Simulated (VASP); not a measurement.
# PbSe (Fm-3m) in VASP: notebook, part 2 of 2

VASP 6.6.1. The steps go on from the part before.

### Step 3. Relaxation of cell and atoms, PBEsol

This run uses another cell than the first one, of 28.43 Å³/atom, 0.992 times its volume.

Input file INCAR:

```
ALGO = Normal ; EDIFF = 1E-7
EDIFFG = -0.005 ; ENCUT = 600
GGA = PS ; IBRION = 2
ISIF = 3 ; ISMEAR = 0
LASPH = True ; LCHARG = False
LREAL = False ; LWAVE = False
NELM = 80 ; NSW = 90
PREC = Accurate ; SIGMA = 0.03
```

Input file KPOINTS:

```
k-points
0
Gamma
  8 8 8
```

Input file POSCAR:

```
PbSe                                    
1.0
    0.0000000000      3.0519897477      3.0519897477
    3.0519897477      0.0000000000      3.0519897477
    3.0519897477      3.0519897477      0.0000000000
  Se              Pb            
     1     1
Direct
     0.5000000000000000    0.5000000000000000    0.5000000000000000
     0.0000000000000000    0.0000000000000000    0.0000000000000000
```

Potentials or basis: VASP PAW PBE potentials, release 64 (Se, Pb_d).

Launch:

```
cat potpaw_PBE.64/Se/POTCAR potpaw_PBE.64/Pb_d/POTCAR > POTCAR
mpirun -np 1 vasp_std > vasp.out
```

OUTCAR:

```text
EDIFF = 1E-7
   EDIFFG = -0.005
   ENCUT = 600
   GGA = PS
   IBRION = 2
   ISIF = 3
   ISMEAR = 0
   LASPH = True
   LREAL = False
   NELM = 80
   NSW = 90
   PREC = Accurate

 ion  position               nearest neighbor table
   1  0.500  0.500  0.500-   2 3.05   2 3.05   2 3.05   2 3.05   2 3.05   2 3.05
   2  0.000  0.000  0.000-   1 3.05   1 3.05   1 3.05   1 3.05   1 3.05   1 3.05

  LATTYP: Found a face centered cubic cell.
 ALAT       =     6.1039794954

  Lattice vectors:

 A1 = (   0.0000000000,   3.0519897477,   3.0519897477)
 A2 = (   3.0519897477,   0.0000000000,   3.0519897477)
 A3 = (   3.0519897477,   3.0519897477,   0.0000000000)

Analysis of symmetry for initial positions (statically):
=====================================================================
 Subroutine PRICEL returns:
 Original cell was already a primitive cell.

 Routine SETGRP: Setting up the symmetry group for a
 face centered cubic supercell.

 Subroutine GETGRP returns: Found 48 space group operations
 (whereof 48 operations were pure point group operations)
 out of a pool of 48 trial point group operations.

The static configuration has the point symmetry O_h .

Analysis of symmetry for dynamics (positions and initial velocities):
=====================================================================
 Subroutine PRICEL returns:
 Original cell was already a primitive cell.

 Routine SETGRP: Setting up the symmetry group for a
 face centered cubic supercell.

 Subroutine GETGRP returns: Found 48 space group operations
 (whereof 48 operations were pure point group operations)
 out of a pool of 48 trial point group operations.

The dynamic configuration has the point symmetry O_h .

 Subroutine INISYM returns: Found 48 space group operations
 (whereof 48 operations are pure point group operations),
 and found     1 'primitive' translations

----------------------------------------------------------------------------------------

                                     Primitive cell

  volume of cell :      56.8564

  direct lattice vectors                    reciprocal lattice vectors
     0.000000000  3.051989748  3.051989748    -0.163827549  0.163827549  0.163827549
     3.051989748  0.000000000  3.051989748     0.163827549 -0.163827549  0.163827549
     3.051989748  3.051989748  0.000000000     0.163827549  0.163827549 -0.163827549

  length of vectors
     4.316165293  4.316165293  4.316165293     0.283757639  0.283757639  0.283757639

  position of ions in fractional coordinates (direct lattice)
     0.500000000  0.500000000  0.500000000
     0.000000000  0.000000000  0.000000000

  ion indices of the primitive-cell ions
   primitive index   ion index
                 1           1
                 2           2

----------------------------------------------------------------------------------------

 KPOINTS: k-points

Automatic generation of k-mesh.
 Grid dimensions read from file:
 generate k-points for:    8    8    8

 Generating k-lattice:

  Cartesian coordinates                     Fractional coordinates (reciprocal lattice)
    -0.020478444  0.020478444  0.020478444     0.125000000  0.000000000  0.000000000
     0.020478444 -0.020478444  0.020478444     0.000000000  0.125000000  0.000000000
     0.020478444  0.020478444 -0.020478444     0.000000000  0.000000000  0.125000000

  Length of vectors
     0.035469705  0.035469705  0.035469705
[... 43 lines left out ...]
   NGXF,Y,Z  is equivalent  to a cutoff of  27.73, 27.73, 27.73 a.u.
 SYSTEM =  unknown system
   PREC   = accura    normal or accurate (medium, high low for compatibility)
   ISTART =      0    job   : 0-new  1-cont  2-samecut
   ICHARG =      2    charge: 1-file 2-atom 10-const
   ISPIN  =      1    spin polarized calculation?
   LNONCOLLINEAR =      F non collinear calculations
   LSORBIT =      F    spin-orbit coupling
   LASPH  =      T    aspherical Exc in radial PAW
   ENCUT  =  600.0 eV  44.10 Ry    6.64 a.u.   8.62  8.62  8.62*2*pi/ulx,y,z
   NELM   =     80;   NELMIN=  2; NELMDL= -5     # of ELM steps
   EDIFF  = 0.1E-06   stopping-criterion for ELM
   LREAL  =      F    real-space projection
   EDIFFG = -.5E-02   stopping-criterion for IOM
   NSW    =     90    number of steps for IOM
   IBRION =      2    ionic relax: 0-MD 1-quasi-New 2-CG
   NFREE  =      1    steps in history (QN), initial steepest desc. (CG)
   ISIF   =      3    stress and relaxation
   ISYM   =      2    0-nonsym 1-usesym 2-fastsym
   POTIM  = 0.5000    time-step for ionic-motion
   TEBEG  =    0.0;   TEEND  =   0.0 temperature during run
   PSTRESS=    0.0 pullay stress
   NELECT =      20.0000    total number of electrons
   NUPDOWN=      -1.0000    fix difference up-down
   EMIN   =  10.00;   EMAX   =-10.00  energy-range for DOS
   EFERMI =   0.00;   METHOD = LEGACY
   ISMEAR =     0;   SIGMA  =   0.03  broadening in eV -4-tet -1-fermi 0-gaus
   EFERMI_NEDOS =   21; number of points for ismear=-14 and -15
   IALGO  =     38    algorithm
   IMIX   =      4    mixing-type and parameters
     AMIX     =   0.40;   BMIX     =  1.00
     AMIX_MAG =   1.60;   BMIX_MAG =  1.00
  volume/ion in A,a.u.               =      28.43       191.84
  Fermi-wavevector in a.u.,A,eV,Ry     =   1.155647  2.183856 18.170844  1.335519
  Thomas-Fermi vector in A             =   2.292274
   LORBIT       =      0    0 simple, 1 ext, 2 COOP (PROOUT), +10 PAW based schemes
   GGA     = PS    functional components
   LHFCALC =     F    Hartree Fock is set to
   AEXX    =    0.0000 exact exchange contribution
   IVDW    =     0    specifies the selected vdW correction
   LEPSILON=     F    determine dielectric tensor
   LRPA    =     F    only Hartree local field effects (RPA)
 conjugate gradient relaxation of ions
 non-spin polarized calculation
 Gauss-broadening in eV      SIGMA  =   0.03
  energy-cutoff  :      600.00
  volume of cell :       56.86
 maximum number of plane-waves:      1924
 NGX is ok and might be reduce to    36
   NGX = 17   NGY = 17   NGZ = 17

 number of electron      20.0000000 magnetization

 Free energy of the ion-electron system (eV)
  ---------------------------------------------------
  ext. energy  EPLUGINS =         0.00000000
  ---------------------------------------------------
  free energy    TOTEN  =        -8.91775904 eV

  energy without entropy =       -8.91775898  energy(sigma->0) =       -8.91775901

 E-fermi :   5.1099     XC(G=0):  -9.7582

 val. band max:        5.0229427623   @ k =   0.5000   0.0000   0.0000
 cond. band min:       5.1968788133   @ k =   0.5000   0.0000   0.0000
 fundamental gap:      0.1739360510
 Fermi energy:         5.1099107818

 k-point     1 :       0.0000    0.0000    0.0000
  band No.  band energies     occupation
      1     -11.7441      2.00000
      2     -11.7441      2.00000
      3     -11.7441      2.00000
      4     -11.7429      2.00000
      5     -11.7429      2.00000
      6      -8.6631      2.00000
      7      -1.3019      2.00000
      8       3.1070      2.00000
      9       3.1070      2.00000
     10       3.1070      2.00000
     11       9.7119      0.00000
     12       9.7119      0.00000
     13       9.7119      0.00000
     14      11.4461      0.00000
[... 377 lines left out ...]
      1     -11.8043      2.00000
      2     -11.7558      2.00000
      3     -11.7331      2.00000
      4     -11.7223      2.00000
      5     -11.7064      2.00000
      6      -7.3629      2.00000
      7      -3.5315      2.00000
      8       1.6914      2.00000
      9       2.0802      2.00000
     10       4.1834      2.00000
     11       6.3316      0.00000
     12       8.4111      0.00000
     13       9.1060      0.00000
     14      12.5378      0.00000

 [... further k-points ...]

------------------------ aborting loop because EDIFF is reached ----------------------------------------

  FORCE on cell =-STRESS in cart. coord.  units (eV):
  Direction    XX          YY          ZZ          XY          YZ          ZX
  --------------------------------------------------------------------------------------
  -------------------------------------------------------------------------------------
  Total       -0.0010996     -0.0010996     -0.0010996      0.0000000     -0.0000000      0.0000000
  in kB       -0.0309863     -0.0309863     -0.0309863      0.0000000     -0.0000000      0.0000000
  external PRESSURE =      -0.0309863 kB  Pullay stress =       0.0000000 kB

 VOLUME and BASIS-vectors are now :
 -----------------------------------------------------------------------------
  energy-cutoff  :      600.00
  volume of cell :       56.86
      direct lattice vectors                 reciprocal lattice vectors
     0.000000000  3.051989748  3.051989748    -0.163827549  0.163827549  0.163827549
     3.051989748  0.000000000  3.051989748     0.163827549 -0.163827549  0.163827549
     3.051989748  3.051989748  0.000000000     0.163827549  0.163827549 -0.163827549

 POSITION                                       TOTAL-FORCE (eV/Angst)
 -----------------------------------------------------------------------------------
      3.05199      3.05199      3.05199         0.000000      0.000000     -0.000000
      0.00000      0.00000      0.00000         0.000000      0.000000      0.000000
 -----------------------------------------------------------------------------------
    total drift:                               -0.000000      0.000000      0.000000

  FREE ENERGIE OF THE ION-ELECTRON SYSTEM (eV)
  ---------------------------------------------------
  free  energy   TOTEN  =        -8.9177590360 eV

  energy  without entropy=       -8.9177589768  energy(sigma->0) =       -8.91775901

 reached required accuracy - stopping structural energy minimisation
```

CONTCAR:

```text
PbSe
   1.00000000000000
     0.0000000000000000    3.0519897477000000    3.0519897477000000
     3.0519897477000000    0.0000000000000000    3.0519897477000000
     3.0519897477000000    3.0519897477000000    0.0000000000000000
  Se              Pb
     1     1
Direct
     0.5000000000000000    0.5000000000000000    0.5000000000000000
     0.0000000000000000    0.0000000000000000    0.0000000000000000

  0.00000000E+00  0.00000000E+00  0.00000000E+00
  0.00000000E+00  0.00000000E+00  0.00000000E+00
```

Run time: 34 s. Hardware: 1 thread of Intel Xeon Platinum 8175M at 2.50GHz (Skylake/Cascade Lake), shared host; peak memory 0.21 GiB.

Results:

- Free energy: -8.9178 eV
- Pressure after relaxing: 0.0 GPa
- Band gap on the k mesh: 0.17 eV, direct

Final structure:
```yaml
crystal:
  lattice:
    - [0.00000, 3.05199, 3.05199]
    - [3.05199, 0.00000, 3.05199]
    - [3.05199, 3.05199, 0.00000]
  atoms:
    - { symbol: Se, position: [0.50000, 0.50000, 0.50000] }
    - { symbol: Pb, position: [0.00000, 0.00000, 0.00000] }
```

Caveat: the relaxation stopped at its first step, so nothing moved; the PAW data sets were made with another functional, which shifts forces and pressure a little; spin-orbit coupling is left out, which as a rule narrows the gap of such compounds by several tenths of an eV. A k mesh can miss the band edges.

### Step 4. Relaxation of cell and atoms, PBEsol

Input file INCAR:

```
ALGO = Normal
EDIFF = 1E-6
EDIFFG = -0.01
ENCUT = 600
GGA = PS
IBRION = 2
ISIF = 3
ISMEAR = 0
KPAR = 2
LASPH = True
LCHARG = False
LREAL = False
LWAVE = False
NELM = 80
NSW = 90
PREC = Accurate
SIGMA = 0.03
```

KPOINTS is that of step 3.

Input file POSCAR:

```
PbSe
1.0
    0.0000000000      3.0606500000      3.0606500000
    3.0606500000      0.0000000000      3.0606500000
    3.0606500000      3.0606500000      0.0000000000
Se Pb
1 1
Direct
    0.5000000000      0.5000000000      0.5000000000
    0.0000000000      0.0000000000      0.0000000000
```

Launch:

```
cat potpaw_PBE.64/Se/POTCAR potpaw_PBE.64/Pb_d/POTCAR > POTCAR
mpirun -np 2 vasp_std > vasp.out
```

Run time: 37 s. Hardware: 2 MPI ranks of Intel Xeon Platinum 8488C (Sapphire Rapids), shared host; peak memory 0.2 GiB.

Results (log left out):

```
Free energy                            : -8.9178 eV
Relaxed volume                         : 28.43 Å³/atom
Relaxed cell                           : a = 4.316 Å, b = 4.316 Å, c = 4.316 Å, α = 60.00°, β = 60.00°, γ = 60.00°
Space group after relaxing (to 0.05 Å) : Fm-3m (No. 225)
Energy gained by relaxing              : 0.3 meV/atom
Ionic steps                            : 3
Pressure after relaxing                : 0.0 GPa
Band gap on the k mesh                 : 0.17 eV, direct
```

The path:
```tsv
step	energy change (eV)	largest force (eV/Å)	pressure (GPa)	volume (Å³)
1	0.0000	0.0000	-0.46	57.34
2	-0.0006	0.0000	0.19	56.66
3	-0.0007	0.0000	0.00	56.86
```

Final structure:
```
CELL_PARAMETERS angstrom
0.00000 3.05199 3.05199
3.05199 0.00000 3.05199
3.05199 3.05199 0.00000
ATOMIC_POSITIONS crystal
Se 0.50000 0.50000 0.50000
Pb 0.00000 0.00000 0.00000
```

Levels at points of the mesh, in eV from the valence-band top:
```tsv
k point	band 8	band 9	band 10	band 11	band 12	band 13
(0.00, 0.00, 0.00)	-1.92	-1.92	-1.92	4.69	4.69	4.69
(0.50, 0.00, 0.00)	-1.50	-1.50	0.00	0.17	1.63	1.63
(0.50, 0.50, 0.00)	-5.10	-3.31	-3.31	3.54	5.61	5.61
```

Caveat: the PAW data sets were made with another functional, which shifts forces and pressure a little; spin-orbit coupling is left out, which as a rule narrows the gap of such compounds by several tenths of an eV. A k mesh can miss the band edges.
